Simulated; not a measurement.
P started on a S site in zincblende ZnS, 64 atoms, charge −1

All numbers come from an electronic-structure code (PAW, plane waves, no spin–orbit coupling) at the single k point (¼, ¼, ¼) without its symmetry partners. The atoms were relaxed with PBEsol in a fixed cell; other functionals are single points on those atoms unless said otherwise. The valence top and gap of the host come from its small cell on a dense mesh, with the band extrema sought between the mesh points, lined up by the mean potential, PBEsol gap 2.09 eV, HSE06 gap 3.46 eV. The charge correction uses an assumed dielectric constant of 8.3.

Cell: a = 10.713 Å, b = 10.713 Å, c = 10.713 Å, α = 90.00°, β = 90.00°, γ = 90.00°.

Nearest atoms after relaxation, from the placed atom (for vacancies from the middle of the vacant sites): Zn at 2.25 Å, Zn at 2.26 Å, Zn at 2.26 Å, Zn at 2.26 Å.

Chemical potentials μ are those of reference phases of the elements at zero temperature by the same functional (the usual solids, diamond for C, grey Sn, and the molecules H2, N2, O2, F2, Cl2, Br2 and S8).

| functional | E(defect) − E(host) − Σ nμ + q·E_VBM (eV) | monopole (eV) | alignment (eV) | formation energy at E_F = VBM (eV) | moment (μB) | wall time, shared host |
| --- | --- | --- | --- | --- | --- | --- |
| PBEsol | 2.73 | 0.23 | 0.01 | 2.97 | 0 (no spin) | 64 s on 8 threads of Neoverse-V2 (relaxation) |
| HSE06 | 3.54 | 0.23 | 0.02 | 3.79 | 0 (no spin) | 8.3 min on 8 threads of Neoverse-V2 |

Question: How does the monopole term follow by hand for this cubic cell?

Answer: q²·α·e²/(4πε₀)/(2εL) with the Madelung constant α = 2.837 and e²/4πε₀ = 14.40 eV·Å: 1 × 2.837 × 14.40 / (2 × 8.3 × 10.713) = 0.23 eV.

HSE06 one-electron levels near the gap (the ten most localised at most), from the host's valence top, not corrected for the charge's images:

```csv
level (eV),spin,filling,atoms sharing it,element of the atom with most weight
0.10,both,2.00,5.8,P
0.34,both,2.00,8.1,P
0.34,both,2.00,8.1,P
```

All elements are taken at their own reference at once; growth conditions shift these energies, within the limits that competing phases set.

One k point and a cell of this size can leave errors of several tenths of an eV in such numbers.
